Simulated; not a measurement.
Level of theory: DFT PBE, scalar-relativistic, plane waves, PAW. Settings: cutoff 420 eV, Γ-centred meshes spaced at most about 0.3 Å⁻¹, and about 0.25 Å⁻¹ or finer for metals (2π included), Gaussian smearing. Spin is collinear in cells that carry moments; the others ran without spin or lost their moments.

All energies are static (0 K, no zero-point motion).

Compare these two cells of GaCo, each relaxed at this level.

A. (parallel moments up to 0.8 μB) Space group P-6m2 (No. 187), hexagonal, a = 2.777 Å, c = 3.787 Å. Ga has 6 Co at 2.48 Å and 6 Ga at 2.78 Å; Co has 6 Ga at 2.48 Å and 6 Co at 2.78 Å.

B. (no moments) Space group Pm-3m (No. 221), cubic, a = 2.881 Å. Ga is surrounded by 8 Co at 2.50 Å and 6 Ga at 2.88 Å; around Co lie 8 Ga at 2.50 Å and 6 Co at 2.88 Å.

Problem. Which would you expect to be lower, and how large is the difference?

Solution. B is lower, by 116 meV/atom. A has space group P-6m2 (No. 187), 12.6 Å³/atom and no gap on its mesh; B has the caesium chloride type, space group Pm-3m (No. 221), 12.0 Å³/atom and no gap. Counting all near atoms (those within 1.25 times the shortest distance at each site; a plus sign parts nearer from farther groups), A has Ga 6+6, Co 6+6 and B has Ga 8+6, Co 8+6. Their magnetic states differ too. The denser one is the lower, and pressure would at first widen the difference. Origin: A, invented; B, reached from a cell as deposited in COD, among other starts. Checks on B: no imaginary mode at Γ (other wave vectors untested).

A magnetic state wasn't ruled out in cells without spin, among them Pm-3m. The magnetic state reached may not be the lowest. Cells relaxed within their symmetry can be saddle points. Some candidate types were left out of the draw beforehand, so a known form may be missing.
